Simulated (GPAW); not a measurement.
Write an ASE script for GPAW 26.7.0 that does the following.

* Task: relaxation of cell and atoms
* Functional: BLYP
* Potentials or basis: PAW data sets generated in the run's folder for this functional
* Cutoff: 600 eV
* Basis: pw
* k mesh: 7 × 7 × 7
* Occupations: fermi-dirac, width 0.05 eV
* Spin: no spin polarisation
* Eigensolver: davidson
* Maxiter: 150
* Optimizer: BFGS
* Fmax: 0.02 eV/Å
* Max steps: 60

The structure of TiSe lies in POSCAR:

```
TiSe
1.0
    3.2035900000      0.0000000000      0.0000000000
    0.0000000000      3.2035900000      0.0000000000
    0.0000000000      0.0000000000      3.2035900000
Ti Se
1 1
Direct
    0.0000000000      0.0000000000      0.0000000000
    0.5000000000      0.5000000000      0.5000000000
```

The cell was built by a generator and needn't be a form met in nature.

One way to write it, as run:

run.py

```python
from ase.filters import FrechetCellFilter
from ase.io import read, write
from ase.optimize import BFGS
from gpaw import GPAW, PW, setup_paths

setup_paths.insert(0, '.')

atoms = read('POSCAR')

calc = GPAW(mode=PW(600),
            xc='BLYP',
            kpts={'size': (7, 7, 7), 'gamma': True},
            occupations={'name': 'fermi-dirac', 'width': 0.05},
            nbands=19,
            convergence={'density': 1e-05, 'energy': 1e-05},
            eigensolver='davidson',
            maxiter=150,
            txt='gpaw.txt')
atoms.calc = calc
opt = BFGS(FrechetCellFilter(atoms), trajectory='relax.traj', logfile='-')
done = opt.run(fmax=0.02, steps=60)
calc.write('gs.gpw')
write('result.traj', atoms)
print('Converged:', done)
print('Cell:', atoms.cell.cellpar().round(4))
print('Volume:', round(atoms.get_volume(), 4))
print(atoms.get_scaled_positions().round(5))
```

Potentials or basis: PAW data sets generated in the run's folder for this functional, pw.

Command:

```sh
$ gpaw-setup -f BLYP Se Ti
$ OMP_NUM_THREADS=1 python run.py
```

Results of the run:

```yaml
Relaxed_volume: 17.50 Å³/atom
Relaxed_cell: a = 3.271 Å, b = 3.271 Å, c = 3.271 Å, α = 90.00°, β = 90.00°, γ = 90.00°
Space_group_after_relaxing_to_0.05_Å: Pm-3m (No. 221)
Energy_gained_by_relaxing: 25.5 meV/atom
Ionic_steps: 4
Pressure_after_relaxing: 0.0 GPa
Band_gap_on_the_k_mesh: none (metal or under the smearing width)
```

Caveat: the real-space grid changes only in steps as the cell moves.

It took 11 s on 1 thread of AMD EPYC 9R45 96-Core Processor (Zen 5), with other jobs on the host, peak memory 0.17 GiB.
